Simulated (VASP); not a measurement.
# PbSnO3 in VASP: one cell, several levels of theory, part 2 of 2

The system is PbSnO3, a lower-symmetry cell derived from the cubic perovskite prototype, a generated structure that needn't be the ground state.

VASP 6.6.1, plane waves, PAW. The steps go on from the part before.

### 3 r2SCAN

INCAR reads:

```
ENCUT = 520.000000
SIGMA = 0.010000
EDIFF = 1.00e-07
ALGO = Normal
METAGGA = R2SCAN
PREC = Accurate
IBRION = -1
ISIF = 2
ISMEAR = 0
NBANDS = 31
NELM = 120
NSW = 0
LASPH = .TRUE.
LCHARG = .TRUE.
LELF = .TRUE.
LWAVE = .FALSE.
LREAL = .FALSE.
```

KPOINTS reads:

```
KPOINTS created by Atomic Simulation Environment
0
Gamma
6 6 6
0 0 0
```

KPOINTS_OPT reads:

```
special points
5
Reciprocal
0.0000000000 0.0000000000 0.0000000000 1
0.0000000000 0.5000000000 0.0000000000 1
0.5000000000 0.5000000000 0.0000000000 1
0.5000000000 0.5000000000 0.5000000000 1
0.0000000000 0.0000000000 0.5000000000 1
```

POSCAR reads:

```
Pb Sn O
 1.0000000000000000
     4.0755601958999996    0.0000000000000000    0.0000000000000000
     0.0000000000000000    4.0755601958999996    0.0000000000000000
     0.0000000000000000    0.0000000000000000    3.9125377879999998
 Pb  Sn  O
   1   1   3
Cartesian
  0.0000000000000000  0.0000000000000000  0.0000000000000000
  2.0377800979499998  2.0377800979499998  1.9562688940000004
  2.0377800979499998  2.0377800979499998  0.0000000000000000
  2.0377800979499998  0.0000000000000000  1.9562688940000004
  0.0000000000000000  2.0377800979499998  1.9562688940000004
```

On the command line:

```sh
$ mpirun -np 1 vasp_std
```

Printed to the terminal (iteration lines stand in OSZICAR):

```text
POSCAR found type information on POSCAR PbSnO
 POSCAR found :  3 types and       5 ions
 -----------------------------------------------------------------------------
|                                                                             |
|                                                                             |
|     You enforced a specific xc type in the INCAR file but a different       |
|     I HOPE YOU KNOW WHAT YOU ARE DOING!                                     |
|                                                                             |
 -----------------------------------------------------------------------------

 LDA part: xc-table for (None), standard interpolation
 POSCAR, INCAR and KPOINTS ok, starting setup
 FFT: planning ... GRIDC
 FFT: planning ... GRID_SOFT
 FFT: planning ... GRID
 WAVECAR not read
 entering main loop
 Start KPOINTS_OPT (optional k-point list driver)
k-point batch [1-5\5]
```

OSZICAR:

```text
N       E                     dE             d eps       ncg     rms          rms(c)
DAV:   1     0.488865488619E+03    0.48887E+03   -0.23164E+04  2653   0.221E+03
DAV:   2    -0.393295957765E+02   -0.52820E+03   -0.49680E+03  2608   0.590E+02
DAV:   3    -0.119764233512E+03   -0.80435E+02   -0.78126E+02  2924   0.213E+02
DAV:   4    -0.123678978398E+03   -0.39147E+01   -0.38962E+01  2838   0.496E+01
DAV:   5    -0.123821862155E+03   -0.14288E+00   -0.14286E+00  3463   0.100E+01    0.144E+01
DAV:   6    -0.106179900783E+03    0.17642E+02   -0.13284E+01  3757   0.643E+01    0.570E+00
DAV:   7    -0.106523676053E+03   -0.34378E+00   -0.26569E+00  2952   0.991E+00    0.356E+00
DAV:   8    -0.106609928500E+03   -0.86252E-01   -0.45903E-01  3657   0.983E+00    0.131E+00
DAV:   9    -0.106567546186E+03    0.42382E-01   -0.17276E-01  3854   0.488E+00    0.232E-01
DAV:  10    -0.106569017924E+03   -0.14717E-02   -0.19892E-02  2904   0.955E-01    0.183E-01
DAV:  11    -0.106569300004E+03   -0.28208E-03   -0.35797E-03  3823   0.604E-01    0.921E-02
DAV:  12    -0.106569188137E+03    0.11187E-03   -0.37783E-04  3485   0.172E-01    0.469E-02
DAV:  13    -0.106569149800E+03    0.38336E-04   -0.15876E-04  3668   0.993E-02    0.967E-03
DAV:  14    -0.106569151570E+03   -0.17695E-05   -0.13252E-05  2954   0.325E-02    0.753E-03
DAV:  15    -0.106569151060E+03    0.50964E-06   -0.18538E-06  3550   0.120E-02    0.243E-03
DAV:  16    -0.106569151016E+03    0.44250E-07   -0.75814E-07  3213   0.611E-03
   1 F= -.10656915E+03 E0= -.10656915E+03  d E =-.167764E-41
       N       E                     dE             ncg
DAV:   1     0.508313503871E+04   -0.34250E+04      317
DAV:   2     0.247071485970E+04   -0.26124E+04      324
DAV:   3     0.206028401390E+04   -0.41043E+03      360
DAV:   4     0.204009148420E+04   -0.20193E+02      366
DAV:   5     0.203936833139E+04   -0.72315E+00      454
DAV:   6     0.203935240995E+04   -0.15921E-01      383
DAV:   7     0.203935188424E+04   -0.52572E-03      462
DAV:   8     0.203935187717E+04   -0.70635E-05      383
DAV:   9     0.203935187702E+04   -0.15530E-06      342
DAV:  10     0.203935187701E+04   -0.11402E-07      246
```

From OUTCAR:

```text
k-points           NKPTS =     40   k-points in BZ     NKDIM =     40   number of bands    NBANDS=     31

   NELECT =      46.0000    total number of electrons

   dimension x,y,z NGX =    30 NGY =   30 NGZ =   30
   dimension x,y,z NGXF=    60 NGYF=   60 NGZF=   60

  energy-cutoff  :      520.00
  volume of cell :       64.99
      direct lattice vectors                 reciprocal lattice vectors
     4.075560196  0.000000000  0.000000000     0.245365042  0.000000000  0.000000000
     0.000000000  4.075560196  0.000000000     0.000000000  0.245365042  0.000000000
     0.000000000  0.000000000  3.912537788     0.000000000  0.000000000  0.255588586

 k-points in reciprocal lattice and weights: KPOINTS created by Atomic Simulation Env
   0.00000000  0.00000000  0.00000000       0.005
   0.16666667  0.00000000  0.00000000       0.019
   0.33333333  0.00000000  0.00000000       0.019
   0.50000000  0.00000000  0.00000000       0.009
   0.16666667  0.16666667  0.00000000       0.019
   0.33333333  0.16666667  0.00000000       0.037
   0.50000000  0.16666667  0.00000000       0.019
   0.33333333  0.33333333  0.00000000       0.019
[... 32 more k-points ...]

 E-fermi :   6.6868

 k-point     1 :       0.0000    0.0000    0.0000
  band No.  band energies     occupation
      1     -15.0697      2.00000
      2     -14.7326      2.00000
      3     -13.5444      2.00000
      4     -13.5145      2.00000
      5     -13.5145      2.00000
      6     -12.9431      2.00000
      7      -9.6610      2.00000
      8      -9.5393      2.00000
      9      -9.3209      2.00000
     10      -9.3050      2.00000
     11      -9.3050      2.00000
     12      -8.7678      2.00000
     13      -8.6544      2.00000
     14       0.7269      2.00000
     15       0.9358      2.00000
     16       1.0314      2.00000
     17       1.0314      2.00000
     18       5.0102      2.00000
     19       5.0699      2.00000
     20       5.0699      2.00000
     21       5.2144      2.00000
     22       5.2144      2.00000
     23       5.3563      2.00000
     24       9.2933      0.00000
     25      14.3058      0.00000
     26      14.3058      0.00000
     27      14.6560      0.00000
     28      17.0679      0.00000
     29      17.2236      0.00000
     30      19.7578      0.00000
     31      20.4319      0.00000

 k-point     2 :       0.1667    0.0000    0.0000
  band No.  band energies     occupation
      1     -15.0572      2.00000
      2     -14.6579      2.00000
      3     -13.5495      2.00000
      4     -13.5195      2.00000
      5     -13.5140      2.00000
      6     -12.8032      2.00000
      7      -9.7956      2.00000
      8      -9.5210      2.00000
      9      -9.3305      2.00000
     10      -9.3147      2.00000
     11      -9.3052      2.00000
     12      -8.9862      2.00000
     13      -8.7237      2.00000
     14       0.1209      2.00000
     15       1.0473      2.00000
     16       1.1687      2.00000
     17       1.7341      2.00000
     18       4.9643      2.00000
     19       4.9784      2.00000
     20       5.1010      2.00000
     21       5.1821      2.00000
     22       5.2378      2.00000
     23       5.3498      2.00000
     24      10.0657      0.00000
     25      13.0328      0.00000
     26      13.9806      0.00000
     27      14.3214      0.00000
     28      17.4940      0.00000
     29      18.3193      0.00000
     30      19.7386      0.00000
     31      20.3754      0.00000

 k-point     3 :       0.3333    0.0000    0.0000
  band No.  band energies     occupation
      1     -15.0402      2.00000
      2     -14.5040      2.00000
      3     -13.5597      2.00000
      4     -13.5296      2.00000
      5     -13.5131      2.00000
      6     -12.3423      2.00000
      7     -10.5067      2.00000
      8      -9.4448      2.00000
      9      -9.3498      2.00000
     10      -9.3338      2.00000
     11      -9.3057      2.00000
     12      -9.2029      2.00000
     13      -8.8297      2.00000
     14      -0.3243      2.00000
     15       1.2908      2.00000
     16       1.4798      2.00000
     17       2.1655      2.00000
     18       4.6734      2.00000
     19       4.8200      2.00000
     20       5.0228      2.00000
     21       5.3265      2.00000
     22       5.4137      2.00000
     23       5.7381      2.00000
     24      10.8083      0.00000
     25      12.1889      0.00000
     26      13.4317      0.00000
     27      13.7365      0.00000
     28      18.4242      0.00000
     29      19.6098      0.00000
     30      19.6376      0.00000
     31      20.2402      0.00000

 k-point     4 :       0.5000    0.0000    0.0000
  band No.  band energies     occupation
      1     -15.0340      2.00000
      2     -14.4281      2.00000
      3     -13.5648      2.00000
      4     -13.5347      2.00000
      5     -13.5126      2.00000
      6     -11.6144      2.00000
      7     -11.4244      2.00000
      8      -9.3917      2.00000
      9      -9.3594      2.00000
     10      -9.3433      2.00000
     11      -9.3059      2.00000
     12      -9.2356      2.00000
     13      -8.8936      2.00000
     14      -0.4748      2.00000
     15       1.4257      2.00000
     16       1.6616      2.00000
     17       2.2312      2.00000
     18       4.4966      2.00000
     19       4.7094      2.00000
     20       4.9739      2.00000
     21       5.3752      2.00000
     22       5.4653      2.00000
     23       6.3141      2.00000
     24       9.9867      0.00000
     25      13.1932      0.00000
     26      13.2297      0.00000
     27      13.4741      0.00000
     28      18.5350      0.00000
     29      19.0216      0.00000
     30      19.5727      0.00000
     31      20.1691      0.00000

[... the tables of k-points 5 to 40 left out ...]

  Total        2.1940360      2.1940360      6.5630261      0.0000000      0.0000000      0.0000000
  in kB       54.0905200     54.0905200    161.8011267      0.0000000      0.0000000      0.0000000
  external PRESSURE =      89.9940556 kB  Pullay stress =       0.0000000 kB

 POSITION                                       TOTAL-FORCE (eV/Angst)
 -----------------------------------------------------------------------------------
      0.00000      0.00000      0.00000         0.000000      0.000000      0.000000
      2.03778      2.03778      1.95627         0.000000      0.000000      0.000000
      2.03778      2.03778      0.00000         0.000000      0.000000      0.000000
      2.03778      0.00000      1.95627         0.000000      0.000000      0.000000
      0.00000      2.03778      1.95627         0.000000      0.000000      0.000000
 -----------------------------------------------------------------------------------
    total drift:                                0.000000      0.000000     -0.000000

  FREE ENERGIE OF THE ION-ELECTRON SYSTEM (eV)
  ---------------------------------------------------
  free  energy   TOTEN  =      -106.5691510157 eV

  energy  without entropy=     -106.5691510157  energy(sigma->0) =     -106.56915102
```

Hardware: 1 MPI rank of Intel Xeon Platinum 8488C, shared host.

The levels at the points of KPOINTS_OPT are read from vasprun.xml.

Near the gap, in eV above the top of the last filled band v; c is the band after it:

| point | v−1 | v | c | c+1 |
| --- | --- | --- | --- | --- |
| Γ | -1.38 | -1.24 | 2.70 | 7.71 |
| X | -1.13 | -0.28 | 3.39 | 6.60 |
| M | -0.39 | -0.19 | 5.28 | 5.28 |
| R | -0.17 | -0.17 | 6.97 | 7.07 |

Gap with r2SCAN: 2.70 eV, valence top at (0.00, 0.00, 0.50), conduction bottom at Γ. Least direct gap: 3.13 eV. The pressure is 9.00 GPa; the forces vanish within 0.01 eV/Å.

Density in a lattice plane of the grid's cell (edges 4.08 and 3.91 Å, at 0.500 of the third edge), which holds Sn and O.

Values in e/Å³, 12 rows by 12 columns:
```
 0.05  0.05  0.08  0.25  1.01  3.38  5.35  3.38  1.01  0.25  0.08  0.05
 0.11  0.10  0.10  0.18  0.50  1.22  1.81  1.22  0.50  0.18  0.10  0.10
 0.34  0.27  0.18  0.17  0.31  0.60  0.82  0.60  0.31  0.17  0.18  0.27
 1.63  1.09  0.49  0.30  0.64  2.02  3.11  2.02  0.64  0.30  0.49  1.09
 5.51  3.34  1.11  0.57  1.81  5.87  8.79  5.87  1.81  0.57  1.11  3.34
 8.09  5.16  1.59  0.76  2.73  8.59 12.80  8.59  2.73  0.76  1.59  5.16
 5.51  3.34  1.11  0.57  1.81  5.87  8.79  5.87  1.81  0.57  1.11  3.34
 1.63  1.09  0.49  0.30  0.64  2.02  3.11  2.02  0.64  0.30  0.49  1.09
 0.34  0.27  0.18  0.17  0.31  0.60  0.82  0.60  0.31  0.17  0.18  0.27
 0.11  0.10  0.10  0.18  0.50  1.22  1.81  1.22  0.50  0.18  0.10  0.10
 0.05  0.05  0.08  0.25  1.01  3.38  5.35  3.38  1.01  0.25  0.08  0.05
 0.04  0.05  0.09  0.31  1.45  5.39  8.13  5.39  1.45  0.31  0.09  0.05
```
Columns run along the first of these edges and rows up along the second, over one cell in 12 and 12 even steps from the bottom left corner. Atoms in the plane (fractional): Sn at (0.50, 0.50), O at (0.50, 0.00), O at (0.00, 0.50).

ELF in the same plane.

Ten even steps from '0' (0.02) to '9' (0.84):
```
000013689986568998631000
000001479998889997410000
100000257899999875200000
432100124567776542100123
776421011234443211012467
998742112233433221124789
999974222221112222247999
999985322100000122358999
568986432100000123468986
357986432000200023468975
568986432100000123468986
999985322100000122358999
999974222221112222247999
998742112233433221124789
776421011234443211012467
432100124567776542100123
100000257899999875200000
000001479998889997410000
000013689986568998631000
000013689985358998631000
```
Columns run along the first of these edges and rows up along the second, over one cell in 24 and 20 even steps from the bottom left corner. Atoms in the plane (fractional): Sn at (0.50, 0.50), O at (0.50, 0.00), O at (0.00, 0.50).

Both are smooth fields of the valence electrons: close to the nuclei they are not physical.

Maxima of ELF outside the ion cores: 0.84 in the shell around O, 0.6 Å from O.

### 4 What came out

This closing draws on all 2 parts.

| level | gap (eV) | pressure (GPa) | unnamed code: gap (eV) | unnamed code: pressure (GPa) |
| --- | --- | --- | --- | --- |
| PBE | 1.95 | 14.11 | 1.95 | 13.74 |
| r2SCAN | 2.70 | 9.00 | 2.65 | 8.16 |

What this shows: The gap runs from 1.95 eV (PBE) to 2.70 eV (r2SCAN). Spin-orbit coupling is left out, though the cell holds Pb (Z = 82); in an element this heavy it can shift bands and gaps by tenths of an eV. At this one volume the pressure spans 9.0 GPa (r2SCAN) to 14.1 GPa (PBE): PBE wants the largest cell and r2SCAN the smallest. The two programs agree on the gap within 0.05 eV, far less than the spread between functionals. Each program uses its own PAW datasets and cutoff.

Wall time of the runs with 5 atoms in the input: PBE single point, 81 s; r2SCAN single point, 3.5 min. They ran on one MPI rank of Intel Xeon Platinum 8488C. This isn't a like-for-like benchmark. The machines were shared with other jobs, which can slow a run.
